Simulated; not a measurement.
Calculated Ga-69 NMR of the central transition for GaAsO₄

Cell: a measured structure from the Crystallography Open Database (COD) whose atoms were relaxed with PBE, the cell held.

```cif
data_GaAsO4
_symmetry_space_group_name_H-M 'P3_121'
_symmetry_Int_Tables_number 152
_cell_length_a 5.0170
_cell_length_b 5.0170
_cell_length_c 11.4010
_cell_angle_alpha 90.000
_cell_angle_beta 90.000
_cell_angle_gamma 120.000
loop_
_atom_site_label
_atom_site_type_symbol
_atom_site_symmetry_multiplicity
_atom_site_Wyckoff_symbol
_atom_site_fract_x
_atom_site_fract_y
_atom_site_fract_z
Ga Ga 3 a 0.4481 0.0000 0.3333
As As 3 b 0.4468 0.0000 0.8333
O7 O 6 c 0.3933 0.3212 0.3808
O13 O 6 c 0.3925 0.2986 0.8698
```

One atom of each set is listed.

Computed with an electronic-structure code: DFT, r2SCAN, plane waves and PAW, scalar-relativistic, 500 eV cutoff, Γ-centred 5×5×2 k-points, Fermi–Dirac smearing 0.02 eV.

Ga-69 has I = 3/2 and Q = 171.0 mb (Pyykkö 2018); at 14.1 T its Larmor frequency is ν₀ = 144.5 MHz. Only the quadrupole interaction is simulated: positions count from each site's isotropic chemical shift, and shift anisotropy, dipolar and J coupling are left out.

Simulated pattern of one Ga site (static powder, Gaussian broadening 4 kHz):

```json
{"offset (kHz)": "-60.21", "height": "0"}
{"offset (kHz)": "-57.82", "height": "2"}
{"offset (kHz)": "-55.42", "height": "13"}
{"offset (kHz)": "-53.03", "height": "31"}
{"offset (kHz)": "-50.64", "height": "37"}
{"offset (kHz)": "-48.25", "height": "39"}
{"offset (kHz)": "-45.86", "height": "40"}
{"offset (kHz)": "-43.47", "height": "41"}
{"offset (kHz)": "-41.07", "height": "43"}
{"offset (kHz)": "-38.68", "height": "44"}
{"offset (kHz)": "-36.29", "height": "46"}
{"offset (kHz)": "-33.90", "height": "48"}
{"offset (kHz)": "-31.51", "height": "50"}
{"offset (kHz)": "-29.12", "height": "52"}
{"offset (kHz)": "-26.73", "height": "55"}
{"offset (kHz)": "-24.33", "height": "58"}
{"offset (kHz)": "-21.94", "height": "62"}
{"offset (kHz)": "-19.55", "height": "67"}
{"offset (kHz)": "-17.16", "height": "74"}
{"offset (kHz)": "-14.77", "height": "86"}
{"offset (kHz)": "-12.38", "height": "100"}
{"offset (kHz)": "-9.99", "height": "97"}
{"offset (kHz)": "-7.59", "height": "85"}
{"offset (kHz)": "-5.20", "height": "80"}
{"offset (kHz)": "-2.81", "height": "78"}
{"offset (kHz)": "-0.42", "height": "78"}
{"offset (kHz)": "1.97", "height": "77"}
{"offset (kHz)": "4.36", "height": "75"}
{"offset (kHz)": "6.76", "height": "85"}
{"offset (kHz)": "9.15", "height": "100"}
{"offset (kHz)": "11.54", "height": "81"}
{"offset (kHz)": "13.93", "height": "52"}
{"offset (kHz)": "16.32", "height": "42"}
{"offset (kHz)": "18.71", "height": "39"}
{"offset (kHz)": "21.10", "height": "36"}
{"offset (kHz)": "23.50", "height": "34"}
{"offset (kHz)": "25.89", "height": "28"}
{"offset (kHz)": "28.28", "height": "12"}
{"offset (kHz)": "30.67", "height": "2"}
{"offset (kHz)": "33.06", "height": "0"}
```

Problem. Which |C_Q| and η does the pattern imply?

Solution. The pattern spans 82.5 kHz before broadening and its centre of gravity is at -11.4 kHz, which fixes P_Q; the places of the horns and steps fix η. That gives P_Q = 8.11 MHz, |C_Q| = 7.60 MHz and η = 0.65. The sign of C_Q can't be read from the pattern.

The largest force is 0.6 eV/Å, so the atoms aren't at the calculated equilibrium and relaxing them would move these values.

Timing: the run behind this (18 atoms in its input) took 47 s of wall time on one thread of Intel Xeon Platinum 8375C (Ice Lake). Command: `dft run input.yaml --threads 1 --pin off --max-ram 2560MiB --backend cpu --events-out ev --progress --plain --runs-dir out`. The host was shared, so the time is rough. The program was a development build.
